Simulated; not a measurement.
Input

```yaml
crystal:
  lattice:
    - [2.4063866513, 0.0, 0.0]
    - [0.0, 2.4063866513, 0.0]
    - [0.0, 0.0, 2.4063866513]
  atoms:
    - { symbol: Fe, position: [0.0, 0.0, 0.0], spin: 2.405 }
hamiltonian:
  xc: blyp
  pseudopotentials:
    kind: paw
    paw:
      Fe: "pseudopotentials/Fe.paw"
basis:
  ecutwfc: 420
  fft_grid_basis: typed
kpoints:
  mp_grid: { grid: [15, 15, 15], shift: [0, 0, 0] }
magnetization:
  spin_polarized: true
scf:
  occupations: { method: fermi_dirac, width: 0.05 }
  lower_state_search: "off"
output:
  stress: true
```

Output

```
Engine: dft, aarch64-unknown-linux-gnu
Pseudopotentials: kind: paw
Pseudopotential: Fe, paw, valence charge 16, recommended cutoff 420 eV (normal) 
Functional definition: BLYP
  parameter beta = 0.0042
  parameter a = 0.04918
  parameter b = 0.132
  parameter c = 0.2533
  parameter d = 0.349
  exchange = b88_x(beta = beta)
  correlation = lyp_c(a = a, b = b, c = c, d = d)
Crystal: 1 atoms, lattice volume = 13.935 Å³
Basis set: ecut = 420 eV, 257 PW (Γ), exchange–correlation on 36×36×36 points (8 copies of the dense FFT grid, shifted against one another)
Bands: 14, of which v1, the nominal top of the filled ones, is band 8 counted from 1 (7 counted from 0)
Symmetry: 48 space group operations
Space group: Pm-3m (ITA 221), of the structure as read, at distance tolerance 2.4e-5 Å
Magnetic group: BNS 221.92 (UNI 1594), of the structure as read, at distance tolerance 2.4e-5 Å
k-points: 120 of 3375
Non-local potential: Fe, projectors of the file, l = 0: 3, l = 1: 2, l = 2: 3, l = 3: 1
PAW form: soft (Blöchl's): semilocal exchange-correlation on the pseudo side does not see the compensation charge
PAW frozen core: Fe, regenerated for the run's functional, and the local potential with it (the file was generated under x = pbe(κ = 0.804, μ = 0.2195149727645171), c = pbe(β = 0.06672455060314922))
PAW one-centre angular grid: Fe, 590 points (default); XC on 64 Gauss nodes
Initial density: superposition of atomic densities (chi_scale 0.1, normalization cell)
Starting moments: Σ|m| = 2.405 μB on 1 of 1 site
Initial wavefunctions: pseudopotential atomic-orbital guess
Functional: x = b88, c = lyp
iter 1 solved again at ethr=8.73e-4 eV; its pass at ethr=3.10e-3 eV (dr2=1.40e-1 eV) is discarded
SCF iter   1: F=—  HF=-4487.398915 eV  |F-HF|=—  |Δ(HF+E_count)|=         —  Δρ=4.25e-2 (↑4.25e-2 ↓3.39e-2)  dr2=1.40e-1  dr2_m=1.54e-1  M=2.443 μB ∫|m|=2.457 μB  β_m=1.00  ethr=8.73e-4  ⟨swp⟩=1.0  Hψ=21746  notcnv=0
SCF iter   2: F=—  HF=-4487.423036 eV  |F-HF|=—  |Δ(HF+E_count)|=   2.41e-2  Δρ=1.44e-2 (↑1.07e-2 ↓1.44e-2)  dr2=3.70e-2  dr2_m=3.01e-3  M=2.395 μB ∫|m|=2.446 μB  β_m=1.00  ethr=8.73e-4  ⟨swp⟩=2.9  Hψ=6318  notcnv=0
SCF iter   3: F=—  HF=-4487.484829 eV  |F-HF|=—  |Δ(HF+E_count)|=   6.18e-2  Δρ=8.58e-3 (↑7.40e-3 ↓8.58e-3)  dr2=1.53e-2  dr2_m=3.37e-4  M=2.379 μB ∫|m|=2.442 μB  β_m=1.00  ethr=2.32e-4  ⟨swp⟩=2.0  Hψ=5203  notcnv=0  defer=86
SCF iter   4: F=—  HF=-4487.524346 eV  |F-HF|=—  |Δ(HF+E_count)|=   3.95e-2  Δρ=1.72e-3 (↑1.72e-3 ↓1.54e-3)  dr2=1.80e-4  dr2_m=1.82e-4  M=2.374 μB ∫|m|=2.442 μB  β_m=1.00  ethr=9.58e-5  ⟨swp⟩=2.1  Hψ=5983  notcnv=0  defer=101
SCF iter   5: F=—  HF=-4487.546860 eV  |F-HF|=—  |Δ(HF+E_count)|=   2.25e-2  Δρ=1.18e-3 (↑4.84e-4 ↓1.18e-3)  dr2=6.29e-5  dr2_m=4.77e-5  M=2.371 μB ∫|m|=2.441 μB  β_m=0.30  ethr=1.12e-6  ⟨swp⟩=2.0  Hψ=5573  notcnv=0  defer=101
SCF iter   6: F=—  HF=-4487.559908 eV  |F-HF|=—  |Δ(HF+E_count)|=   1.30e-2  Δρ=1.02e-3 (↑6.71e-4 ↓1.02e-3)  dr2=1.74e-5  dr2_m=8.74e-5  M=2.370 μB ∫|m|=2.440 μB  β_m=0.30  ethr=3.93e-7  ⟨swp⟩=2.0  Hψ=5479  notcnv=0  defer=101
Mixer restart at iter 6: flushing history
spin-set hold released at iteration 6 (site moments contracting): the magnetisation degrees of freedom join the quasi-Newton model from the next iteration; the mixer history was flushed
SCF iter   7: F=—  HF=-4487.566624 eV  |F-HF|=—  |Δ(HF+E_count)|=   6.72e-3  Δρ=1.15e-3 (↑5.82e-4 ↓1.15e-3)  dr2=1.23e-5  dr2_m=9.34e-5  M=2.369 μB ∫|m|=2.440 μB  β_m=0.65  ethr=1.09e-7  ⟨swp⟩=2.0  Hψ=5240  notcnv=0  defer=101
SCF iter   8: F=—  HF=-4487.574139 eV  |F-HF|=—  |Δ(HF+E_count)|=   7.52e-3  Δρ=6.86e-4 (↑6.54e-4 ↓6.86e-4)  dr2=7.19e-5  dr2_m=2.77e-5  M=2.366 μB ∫|m|=2.439 μB  β_m=0.78  ethr=7.71e-8  ⟨swp⟩=3.2  Hψ=7302  notcnv=0  defer=101
SCF iter   9: F=—  HF=-4487.574226 eV  |F-HF|=—  |Δ(HF+E_count)|=   8.69e-5  Δρ=8.75e-4 (↑8.75e-4 ↓8.09e-4)  dr2=2.43e-4  dr2_m=3.68e-6  M=2.366 μB ∫|m|=2.439 μB  β_m=0.78  ethr=7.71e-8  ⟨swp⟩=2.1  Hψ=5517  notcnv=0  defer=101
SCF iter  10: F=—  HF=-4487.574174 eV  |F-HF|=—  |Δ(HF+E_count)|=   5.25e-5  Δρ=1.34e-4 (↑1.34e-4 ↓6.59e-5)  dr2=9.80e-7  dr2_m=1.07e-6  M=2.365 μB ∫|m|=2.439 μB  β_m=0.89  ethr=7.71e-8  ⟨swp⟩=2.0  Hψ=5244  notcnv=0  defer=102
iter 11 did not close the SCF: its close was put off for a magnetic moment that had not settled (scf_convergence_deferred on its scf_iter line)
SCF iter  11: F=-4487.574174 eV  HF=-4487.574174 eV  |F-HF|=4.01e-8  |Δ(HF+E_count)|=   3.47e-7  Δρ=3.90e-5 (↑3.90e-5 ↓1.56e-5)  dr2=5.22e-8  dr2_m=9.33e-8  M=2.365 μB ∫|m|=2.438 μB  β_m=0.95  ethr=6.25e-10  ⟨swp⟩=2.7  Hψ=11273  notcnv=0
SCF iter  12: F=-4487.574174 eV  HF=-4487.574174 eV  |F-HF|=7.15e-10  |Δ(HF+E_count)|=   6.86e-9  Δρ=3.23e-6 (↑3.23e-6 ↓8.45e-7)  dr2=9.18e-10  dr2_m=3.54e-10  M=2.365 μB ∫|m|=2.438 μB  ethr=3.26e-10  ⟨swp⟩=2.1  Hψ=9853  notcnv=0
SCF 1 converged in 12 iterations: F = -4487.574174 eV  dr2 = 9.18e-10
SCF converged after 12 iterations
Magnetization: 2.3645 μB (9.1823 up, 6.8177 down)
Absolute magnetization: 2.4383 μB (∫|ρ↑−ρ↓|, with the PAW one-centre terms)
Spin contamination: 0.0345 ħ² per cell (⟨S²⟩ above its minimum at these occupations)
Per-site moments (μB) at R_I (Å): [(2.3496809350702645, 0.9926344936612501)]
Free energy (F): -4487.574174 eV
Harris-Foulkes:  -4487.574174 eV  (|F-HF|=7.15e-10)
Internal energy: -4487.567901 eV  (E = F + TS)
E sigma→0 (E₀):  -4487.571038 eV
Entropy (-TS):   -0.006273 eV (-6.273 meV/atom)
Fermi energy:    15.008019 eV
--- Per-component energies (eV) ---
  E_band       = -265.398980
  E_kinetic    = 350.094606
  E_local      = -2395.890007  (includes V_loc(G=0)·N_el)
  E_nonlocal   = 220.078858
  E_hartree    = 1004.973489
  E_xc         = -114.932516
  E_vxc        = -147.504217  (∫ρ·V_xc dr)
  E_paw        = -1378.695675  (= ΣΔE_a)
  E_vpaw       = -302.128195  (= ΣTr[D̂ρ^β])
  E_aug_tail   = 0.001080  (compensation charges beyond the density's cutoff)
  E_ewald      = -2173.207684
  E_core_change = 0.009949  (= ΣΔE_core)
  E_smearing   = -0.006273  (= −TS)
  E_closure    = -0.000000  (closes the sum)
  Σ components = -4487.574174   (vs F -4487.574174, Δ=0.00e0)
--- Stress (GPa, compression-positive) ---
       -0.600621       0.000000      -0.000000
       -0.000000      -0.600621       0.000000
       -0.000000       0.000000      -0.600621
  P = ⅓ Tr σ = -0.6006 GPa (-6.006 kbar)
```

Command:

```sh
dft run input.yaml --threads 2 --pin off --max-ram 5120MiB --backend cpu --events-out ev --progress --plain --runs-dir out
```

On 2 threads of Arm Neoverse V1 (shared host) this took about 2.7 s of wall time and 5.1 s of CPU time.
